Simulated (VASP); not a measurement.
**SnS: single point with r2SCAN**

Crystal: SnS.

```
Sn S
1.0
     0.00000    3.24013    3.24013
     3.24013    0.00000    3.24013
     3.24013    3.24013    0.00000
Sn S
1 1
Direct
  0.00000 0.00000 0.00000
  0.25000 0.25000 0.25000
```

The cell was built by a generator and needn't be a form met in nature.

```yaml
Program: VASP 6.6.1
Task: single point
Functional: r2SCAN
Potentials_or_basis: VASP PAW PBE potentials, release 64 (Sn_d, S)
Cutoff: 520 eV
k_mesh: 3 × 3 × 3
Occupations: gaussian, width 0.01 eV
Spin: no spin polarisation
```

```
Pressure               : -0.8 GPa
Band gap on the k mesh : 0.98 eV, indirect (least direct gap 1.21 eV)
```

Levels at points of the mesh, in eV from the valence-band top:
```csv
k point,band 6,band 7,band 8,band 9,band 10,band 11,band 12,band 13,band 14,band 15
"(0.00, 0.00, 0.00)",-13.33,-4.45,-2.18,-2.18,-2.18,2.46,2.46,2.46,6.19,8.68
```

Wall time 30 s on 1 thread of Intel(R) Xeon(R) Platinum 8488C (Sapphire Rapids), on a shared host, peak memory 0.21 GiB.

Caveat: the k mesh is coarse (spacing up to 0.56 Å⁻¹), so the values aren't converged; the PAW data sets were made with another functional, which shifts forces and pressure a little; spin-orbit coupling is left out, which moves the levels of the heavy elements; an odd mesh through Γ misses points on the zone boundary, where band edges often lie.
